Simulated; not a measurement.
**Two states of Mn4NiSb4Pd3**

```xyz
12
Lattice="-2.9733 6.1665 2.9973 3.1854 -3.1277 6.2955 3.1858 3.1772 0.0246" Properties=species:S:1:pos:R:3 pbc="T T T"
Pd    2.9469    3.6290    3.2763
Ni    2.9573    0.2142    6.4149
Pd    0.4078    6.5287    3.2754
Pd    0.3480    3.0616    5.8692
Sb    3.1671    3.1853    0.0599
Sb    0.4535    6.1308    6.0193
Sb    3.1298    3.2703    6.0481
Sb    0.4278    3.1304    2.9723
Mn    1.7278    1.7643    1.7122
Mn    4.6846    1.6143    4.8026
Mn    2.0337    1.7332    7.8358
Mn    1.4493    4.6770    4.8634
```

Single point with r2SCAN. Cutoff 500 eV, PAW datasets, 3×3×4 (shifted by 0.5, 0.5, 0 steps) k mesh, fermi-dirac filling (width 0.1 eV).

State A: Ni2 up, Mn9 up, Mn10 up, Mn11 up, Mn12 down (collinear spin). State B: Ni2 down, Mn9 down, Mn10 down, Mn11 down, Mn12 down (collinear spin).

Task: Which state is lower, and how do they differ?

Result: State B is lower by 5.9 meV an atom at zero smearing. So small a gap isn't resolved on this mesh where a state is a metal.

```tsv
state	free energy (meV/atom)	largest moment in a small sphere (μB)	net moment (μB/cell)	gap on mesh (eV)	pressure (GPa)	largest force (eV/Å)
A	5.4	3.93	8.94	metal	6.2	8.98
B	0.0	3.96	15.65	metal	6.5	8.76
```

Origin: a cell with a point defect, so it need not be a known compound. Caveats: the k mesh is coarse if the cell is a metal; atoms or cell far from equilibrium.

Of two timed runs behind this (inputs of 12 atoms), the shorter needed 5 min of wall time and the longer 6.3 min, on 2 threads (processor not recorded). The program was a development build.
